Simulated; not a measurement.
# MgGeP2: the band gap up the ladder of functionals

The task here is to estimate one member of a computed series from the others.

Program: an electronic-structure code. PAW datasets, plane waves. The calculation is spin-unpolarised, and the structure need not be a phase that has been made.

## Starting point

The cell was relaxed beforehand with r2SCAN.

Space group R3m (No. 160), trigonal; a = 3.987 Å, c = 39.560 Å in the conventional setting, 22.69 Å³ an atom. Mg has 4 P at 2.45–2.70 Å; Mg has 4 P at 2.48–2.49 Å; Ge has 4 P at 2.18–2.47 Å; Ge has 4 P at 2.36–2.43 Å; P has 4 Mg at 2.45–2.49 Å.

The structure in full:

```
Mg Ge P
1.0
     1.99345    1.15092   13.18650
    -1.99345    1.15092   13.18650
     0.00000   -2.30183   13.18650
Mg Ge P
2 2 4
Cartesian
  1.9934 1.1509 13.1332
  0.0000 0.0000 9.7997
  0.0000 0.0000 19.8703
  0.0000 0.0000 29.8072
  0.0000 0.0000 12.2872
  0.0000 0.0000 22.0512
  0.0000 0.0000 32.1628
  0.0000 0.0000 2.6434
```

The first run:

Contents of input.yaml:

```yaml
crystal:
  lattice:
    - [1.9934456721, 1.1509163954, 13.1865047711]
    - [-1.9934456721, 1.1509163954, 13.1865047711]
    - [0.0, -2.3018327908, 13.1865047711]
  atoms:
    - { symbol: Mg, position: [0.9986527222, -0.0013472778, -0.0013472778] }
    - { symbol: Mg, position: [0.2477194105, 0.2477194105, 0.2477194105] }
    - { symbol: Ge, position: [0.5022893221, 0.5022893221, 0.5022893221] }
    - { symbol: Ge, position: [0.753477996, 0.753477996, 0.753477996] }
    - { symbol: P, position: [0.3105994798, 0.3105994798, 0.3105994798] }
    - { symbol: P, position: [0.5574182591, 0.5574182591, 0.5574182591] }
    - { symbol: P, position: [0.8130221923, 0.8130221923, 0.8130221923] }
    - { symbol: P, position: [0.066820618, 0.066820618, 0.066820618] }
kpoints:
  mp_grid: { grid: [8, 8, 8] }
  band_path:
    path:
      - [[0.0, 0.0, 0.0], [-0.5, -0.5, -0.5], [-0.5, -0.1717451835687, -0.8282548164313]]
      - [[-0.1717451835687, 0.1717451835687, -0.5], [-2.192890182886e-16, -2.192890182886e-16, -0.5], [0.0, 0.0, 0.0], [-2.278030922836e-16, 0.3358725917843, -0.3358725917843]]
      - [[-0.3358725917843, -2.265410578129e-16, -0.6641274082157], [-0.5, -8.518307197009e-17, -0.5], [0.0, 0.0, 0.0]]
    npoints: 10
hamiltonian:
  xc: pbe
scf:
  occupations: { method: fermi_dirac, width: 0.02 }
  n_extra_bands: 6
output:
  forces: true
  stress: true
  eigenvalues: true
```

On the command line:

```sh
dft run input.yaml --threads 2 --pin off --max-ram 18432MiB --backend cpu --events-out ev --progress --plain --runs-dir out
```

Steps of the session up to this table: PBE bands along the symmetry lines; r2SCAN at the same geometry; HSE06 at the same geometry; PBE+SOC at the same geometry.

One of the session's tables, all rows but one given; the rest of the session is left out.

| level | gap (eV) |
| --- | --- |
| PBE | -0.38 |
| r2SCAN | -0.37 |
| HSE06 | ? |
| PBE+SOC | -0.38 |

**Question.** Estimate the row for HSE06.

As computed: gap (eV): -0.18. In the column «gap (eV)» it is the highest.

Meshes: PBE 8×8×8, r2SCAN 8×8×8, HSE06 4×4×4, PBE+SOC 8×8×8

Limits of these values: Warnings in the runs' records: filled band counts differ across k points, stress scf threshold loose, stress exchange threshold loose.

Cost: 4 timed runs behind this (inputs of 8 atoms) took 24 to 91 s of wall time each, on 2 threads of AMD EPYC 7R13 (Zen 3), plus one NVIDIA H100 GPU for 2 of the runs. Among them: PBE band structure, 24 s on 2 threads; r2SCAN single point, 44 s on 2 threads; HSE06 single point, 91 s on one NVIDIA H100 GPU, with 2 threads. The times give a sense of scale, and aren't a controlled comparison. The hosts were shared, so the times are rough. The program was a development build.
